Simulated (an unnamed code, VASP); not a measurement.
# Si10HF (Si(111)-(1x1)-F, top site, H below): VASP beside the unnamed code, part 2 of 2

Wanted: the spread between two codes on one cell, functional and k mesh. Of the first pair: The cell is taken from a series of runs on this material, whose earlier steps may have relaxed, scaled, displaced or heated it; both programs get it as it stands.

VASP 6.6.1 and the unnamed code.

So far: The starting structure; the unnamed code: single point, PBE, pair 1; VASP: single point, PBE, pair 1; Differences.

**5. The unnamed code: relaxation, PBE**

Level of this step: the unnamed code beside VASP: Kohn-Sham DFT, plane waves, PBE (unnamed code).

The two programs are compared at the cell with which this relaxation starts, whose forces are those of its first step.

The structure compared here is the start of the unnamed-code relaxation; VASP solves that cell, so the two are compared at the walk's first step.

Contents of input.yaml:

```yaml
crystal:
  lattice:
    - [3.83958982, 0.0, 0.0]
    - [-1.91979491, 3.32518233, 0.0]
    - [0.0, 0.0, 34.5038008372]
  atoms:
    - { symbol: H, position: [0.0, 0.0, 0.2608408286] }
    - { symbol: Si, position: [0.0, 0.0, 0.3043143] }
    - { symbol: Si, position: [0.66666667, 0.33333333, 0.3270292755] }
    - { symbol: Si, position: [0.66666667, 0.33333333, 0.395174202] }
    - { symbol: Si, position: [0.33333333, 0.66666667, 0.4178891775] }
    - { symbol: Si, position: [0.33333333, 0.66666667, 0.486034104] }
    - { symbol: Si, position: [0.0, 0.0, 0.5087490795] }
    - { symbol: Si, position: [0.0, 0.0, 0.5768940059] }
    - { symbol: Si, position: [0.66666667, 0.33333333, 0.5996089814] }
    - { symbol: Si, position: [0.66666667, 0.33333333, 0.6677539079] }
    - { symbol: Si, position: [0.33333333, 0.66666667, 0.6904688834] }
    - { symbol: F, position: [0.33333333, 0.66666667, 0.7391591714] }
kpoints:
  mp_grid: { grid: [12, 12, 1] }
hamiltonian:
  xc: pbe
scf:
  occupations: { method: fermi_dirac, width: 0.1 }
  convergence: { dr2_threshold: 1.0e-08 }
efield:
  axis: 3
  dipole_correction: true
  ramp_position: 0.97
  ramp_width: 0.06
relax:
  f_tol: 0.01
  max_steps: 60
  constraints: [{ sites: [1, 2, 3, 4] }]
output:
  write_potential: true
  write_density: true
  volumetric_format: npy
```

Command:

```console
$ dft run input.yaml --threads 2 --pin off --max-ram 3072MiB --backend cpu --events-out ev --progress --plain --runs-dir out
```

Numbers of over 12 decimals in the logs are rounded to 6 here.

Output:

```text
[...]
Crystal: 12 atoms, lattice volume = 440.522 Å³
Basis set: ecut = 420 eV, 8563 PW (Γ), exchange–correlation on 54×54×480 points (8 copies of the dense FFT grid, shifted against one another)
Bands: 36, of which v1, the nominal top of the filled ones, is band 24 counted from 1 (23 counted from 0)
Symmetry: 6 space group operations
[...]
- { symbol: Si, position: [1.3040983019850357e-18, 3.7259951485286716e-19, 0.509719] }
    - { symbol: Si, position: [1.8831570711909403e-18, 5.380448774831251e-19, 0.578295] }
    - { symbol: Si, position: [0.666667, 0.333333, 0.601478] }
    - { symbol: Si, position: [0.666667, 0.333333, 0.670124] }
    - { symbol: Si, position: [0.333333, 0.666667, 0.692409] }
    - { symbol: F, position: [0.333333, 0.666667, 0.739363] }
[key lines of the parts left out:]
SCF converged after 8 iterations
Free energy (F): -7182.937932 eV
Fermi energy:    0.396948 eV
Dipole field:    D = -0.057446 V/Å  (p = -0.139851 e·Å, saw-weighted, corrected)
Work function:   Φ+ = 6.2243 eV   Φ− = 4.2421 eV
```

The job ended after 77 s (2 threads of Arm Neoverse V1, shared host; peak memory 0.68 GiB).

**6. VASP: single point, PBE, start cell, pair 2**

The same cell, functional, mesh and smearing now go to VASP, with its own data sets.

Contents of INCAR:

```
SYSTEM = Si10HF
PREC = Accurate
ENCUT = 520
EDIFF = 1E-06
NELM = 120
ISMEAR = -1
SIGMA = 0.1
LREAL = .FALSE.
ALGO = Normal
GGA = PE
NBANDS = 36
LORBIT = 11
LWAVE = .FALSE.
LCHARG = .FALSE.
ISIF = 2
LDIPOL = .TRUE.
IDIPOL = 3
DIPOL = 0.5 0.5 0.497
LVHAR = .TRUE.
LASPH = .TRUE.
GGA_COMPAT = .FALSE.
EFERMI = MIDGAP
NELMDL = -8
KPAR = 2
```

Contents of POSCAR:

```
Si10HF
1.0
    3.8395898200      0.0000000000      0.0000000000
   -1.9197949100      3.3251823300      0.0000000000
    0.0000000000      0.0000000000     34.5038008372
H Si F
1 10 1
Direct
    0.0000000000      0.0000000000      0.2608408286
    0.0000000000      0.0000000000      0.3043143000
    0.6666666667      0.3333333333      0.3270292758
    0.6666666667      0.3333333333      0.3951742031
    0.3333333333      0.6666666667      0.4178891789
    0.3333333333      0.6666666667      0.4860341062
    0.0000000000      0.0000000000      0.5087490820
    0.0000000000      0.0000000000      0.5768940093
    0.6666666667      0.3333333333      0.5996089850
    0.6666666667      0.3333333333      0.6677539123
    0.3333333333      0.6666666667      0.6904688881
    0.3333333333      0.6666666667      0.7391591761
```

Contents of KPOINTS:

```
Automatic mesh
0
Gamma
12 12 1
0 0 0
```

PAW data sets: H, Si and F (PBE family, release 64).

Command:

```console
$ mpirun -np 2 vasp_std
```

Output:

```text
[... set-up lines as in an earlier step ...]
 entering main loop
       N       E                     dE             d eps       ncg     rms          rms(c)
DAV:   1     0.243421274939E+03    0.24342E+03   -0.16876E+04  1376   0.102E+03
DAV:   2    -0.360576925137E+02   -0.27948E+03   -0.26491E+03  1900   0.194E+02
DAV:   3    -0.636092123243E+02   -0.27552E+02   -0.27127E+02  1588   0.622E+01
DAV:   4    -0.644699191173E+02   -0.86071E+00   -0.85671E+00  1864   0.125E+01
[...]
DAV:  25    -0.627429600611E+02   -0.11182E-04   -0.91054E-07  1224   0.326E-03    0.566E-04
DAV:  26    -0.627429624783E+02   -0.24173E-05   -0.22562E-07  1224   0.200E-03    0.518E-04
DAV:  27    -0.627429633401E+02   -0.86177E-06   -0.48727E-08  1108   0.971E-04
   1 F= -.62742963E+02 E0= -.62741741E+02  d E =-.244381E-02
```

Hardware: 2 MPI ranks of Intel Xeon 6975P-C (Granite Rapids), shared host.

Parts of OUTCAR (step 6):

```text
  Total        2.5494708      2.5494708     -0.9614252      0.0000000      0.0000000      0.0000000
  in kB        9.2724263      9.2724263     -3.4967039      0.0000000      0.0000000      0.0000000
  external PRESSURE =       5.0160496 kB  Pullay stress =       0.0000000 kB

 POSITION                                       TOTAL-FORCE (eV/Angst)
 -----------------------------------------------------------------------------------
      0.00000      0.00000      9.00000        -0.000000      0.000000     -0.058316
      0.00000      0.00000     10.50000        -0.000000      0.000000      0.129322
      1.91979      1.10839     11.28375         0.000000      0.000000     -0.179093
      1.91979      1.10839     13.63501        -0.000000      0.000000     -0.041887
     -0.00000      2.21679     14.41877        -0.000000      0.000000      0.002281
     -0.00000      2.21679     16.77002         0.000000      0.000000     -0.003022
      0.00000      0.00000     17.55378        -0.000000      0.000000      0.004852
      0.00000      0.00000     19.90504         0.000000      0.000000     -0.000011
      1.91979      1.10839     20.68879         0.000000      0.000000      0.001339
      1.91979      1.10839     23.04005        -0.000000      0.000000      0.344945
     -0.00000      2.21679     23.82380        -0.000000     -0.000000      1.231656
     -0.00000      2.21679     25.50380         0.000000     -0.000000     -1.432068
 -----------------------------------------------------------------------------------
    total drift:                                0.000000     -0.000000     -0.000728

  FREE ENERGIE OF THE ION-ELECTRON SYSTEM (eV)
  ---------------------------------------------------
  free  energy   TOTEN  =       -62.7429633401 eV

  energy  without entropy=      -62.7405195311  energy(sigma->0) =      -62.74174144

[... 1 part as in an earlier step ...]

[... 2 further parts left out ...]
[key lines of the parts left out:]
E-fermi :   0.0000
```

**7. Differences**

Forces on 7 of the 12 atoms, those with the largest forces and the largest differences (eV/Å; atoms numbered as in POSCAR):

```
atom       unnamed x, y, z          VASP x, y, z
  H1  0.000, 0.000, -0.070  0.000, 0.000, -0.058
 Si2   0.000, 0.000, 0.136   0.000, 0.000, 0.129
 Si3  0.000, 0.000, -0.181  0.000, 0.000, -0.179
 Si4  0.000, 0.000, -0.042  0.000, 0.000, -0.042
Si10   0.000, 0.000, 0.345   0.000, 0.000, 0.345
Si11   0.000, 0.000, 1.393   0.000, 0.000, 1.232
 F12  0.000, 0.000, -1.587  0.000, 0.000, -1.432
```

The forces differ by 37 meV/Å r.m.s., which is 11.6 % of the r.m.s. force of 0.322 eV/Å (both taken over all components). Where the cell holds vacuum, a pressure given here is an average over it and none of the material.

**8. The unnamed code: relaxation, PBE**

This run makes the geometry at which the two programs are then compared.

The structure compared here is the end of the unnamed-code relaxation.

This is the run of step 5 again, met here at its other cell.

**9. VASP: single point, PBE, relaxed atoms in a fixed cell, pair 3**

The same cell, functional, mesh and smearing now go to VASP, with its own data sets.

Edit INCAR of step 6 so:

```diff
@@ -17,3 +17,3 @@
 IDIPOL = 3
-DIPOL = 0.5 0.5 0.497
+DIPOL = 0.5 0.5 0.498
 LVHAR = .TRUE.
```

Contents of POSCAR:

```
Si10HF
1.0
    3.8395898233      0.0000000000      0.0000000000
   -1.9197949117      3.3251823271      0.0000000000
    0.0000000000      0.0000000000     34.5038008372
H Si F
1 10 1
Direct
    0.0000000000      0.0000000000      0.2607147723
    0.0000000000      0.0000000000      0.3043143000
    0.6666666667      0.3333333333      0.3270292755
    0.6666666667      0.3333333333      0.3951742020
    0.3333333333      0.6666666667      0.4178891775
    0.3333333333      0.6666666667      0.4865180879
    0.0000000000      0.0000000000      0.5097193701
    0.0000000000      0.0000000000      0.5782951347
    0.6666666667      0.3333333333      0.6014782259
    0.6666666667      0.3333333333      0.6701243816
    0.3333333333      0.6666666667      0.6924091803
    0.3333333333      0.6666666667      0.7393627287
```

KPOINTS is that of step 6.

Command:

```console
$ mpirun -np 2 vasp_std
```

Output:

```text
[... set-up lines as in an earlier step ...]
 entering main loop
       N       E                     dE             d eps       ncg     rms          rms(c)
DAV:   1     0.244299632611E+03    0.24430E+03   -0.16884E+04  1376   0.102E+03
DAV:   2    -0.361736573362E+02   -0.28047E+03   -0.26628E+03  1904   0.194E+02
DAV:   3    -0.636578407958E+02   -0.27484E+02   -0.27087E+02  1596   0.624E+01
DAV:   4    -0.644877002973E+02   -0.82986E+00   -0.82635E+00  1864   0.124E+01
[...]
DAV:  25    -0.627895595195E+02   -0.10250E-04   -0.10929E-06  1204   0.474E-03    0.462E-04
DAV:  26    -0.627895607146E+02   -0.11952E-05   -0.17686E-07  1204   0.179E-03    0.526E-04
DAV:  27    -0.627895614999E+02   -0.78522E-06   -0.34216E-08  1012   0.748E-04
   1 F= -.62789561E+02 E0= -.62788507E+02  d E =-.210972E-02
```

Parts of OUTCAR (step 9):

```text
  Total        2.4392825      2.4392825      0.4789741     -0.0000000      0.0000000      0.0000000
  in kB        8.8716713      8.8716713      1.7420292     -0.0000000      0.0000000      0.0000000
  external PRESSURE =       6.4951239 kB  Pullay stress =       0.0000000 kB

 POSITION                                       TOTAL-FORCE (eV/Angst)
 -----------------------------------------------------------------------------------
      0.00000      0.00000      8.99565         0.000000      0.000000      0.011293
      0.00000      0.00000     10.50000         0.000000     -0.000000      0.062207
      1.91979      1.10839     11.28375         0.000000     -0.000000     -0.181778
      1.91979      1.10839     13.63501        -0.000000      0.000000     -0.023651
     -0.00000      2.21679     14.41876         0.000000      0.000000      0.140024
     -0.00000      2.21679     16.78672         0.000000      0.000000      0.000898
      0.00000      0.00000     17.58726         0.000000      0.000000     -0.000541
      0.00000      0.00000     19.95338         0.000000     -0.000000     -0.000365
      1.91979      1.10839     20.75328        -0.000000      0.000000     -0.000048
      1.91979      1.10839     23.12184         0.000000      0.000000     -0.003460
     -0.00000      2.21679     23.89075         0.000000      0.000000     -0.211843
     -0.00000      2.21679     25.51082        -0.000000     -0.000000      0.207264
 -----------------------------------------------------------------------------------
    total drift:                                0.000000     -0.000000     -0.001024

  FREE ENERGIE OF THE ION-ELECTRON SYSTEM (eV)
  ---------------------------------------------------
  free  energy   TOTEN  =       -62.7895614999 eV

  energy  without entropy=      -62.7874517754  energy(sigma->0) =      -62.78850664

[... 2 parts as in an earlier step ...]

[... 1 further part left out ...]
[key lines of the parts left out:]
E-fermi :   0.1425
```

**10. Differences**

The two programs side by side:

```
              quantity  unnamed  VASP  difference
gap on the k mesh (eV)   0.797  0.800      -0.003
```

Forces on 7 of the 12 atoms, those with the largest forces and the largest differences (eV/Å; atoms numbered as in POSCAR):

```
atom       unnamed x, y, z          VASP x, y, z
  H1   0.000, 0.000, 0.000   0.000, 0.000, 0.011
 Si2   0.000, 0.000, 0.069   0.000, 0.000, 0.062
 Si3  0.000, 0.000, -0.183  0.000, 0.000, -0.182
 Si4  0.000, 0.000, -0.024  0.000, 0.000, -0.024
 Si5   0.000, 0.000, 0.140   0.000, 0.000, 0.140
Si11   0.000, 0.000, 0.001  0.000, 0.000, -0.212
 F12  0.000, 0.000, -0.001   0.000, 0.000, 0.207
```

The forces differ by 50 meV/Å r.m.s., which is 78.2 % of the r.m.s. force of 0.063 eV/Å (both taken over all components). A gap on the mesh is an upper bound, since the band edges may lie between its points. Where the cell holds vacuum, a pressure given here is an average over it and none of the material.

**11. Results**

```json
{
 "difference in gap on the k mesh (single point, PBE, pair 1)": "-0.0030 eV",
 "r.m.s. force difference (single point, PBE, start cell, pair 2)": "12 % of the r.m.s. force",
 "r.m.s. force difference (single point, PBE, relaxed atoms in a fixed cell, pair 3)": "50 meV/Å"
}
```

What this shows: The r.m.s. force difference is 50 meV/Å (single point, PBE, relaxed atoms in a fixed cell, pair 3), beyond the 12 meV/Å picked in this series as the mark of a large difference. What causes the difference of the single point, PBE, start cell, pair 2 pair stays open here. What causes the difference of the single point, PBE, relaxed atoms in a fixed cell, pair 3 pair stays open here. Pairs 1 and 3 hold one cell, so they aren't independent. Such differences can come from data sets, numerical settings and the points named under the comparisons, not from the functional's error against experiment.

[Lines on the potential files, build, host, timing and source positions are cut from VASP's logs without a mark.]

[Logs are printed without paths, hosts, clocks, repeated set-up lines and the standing remarks that a program may print on its own settings, such as how far it seeks lower states.]

[Hosts, paths, dates, database ids (printed as entryN), source tags and the programs' standing remarks are cut or masked in the printed files.]

[VASP runs that did not converge can be left out without a line of their own.]
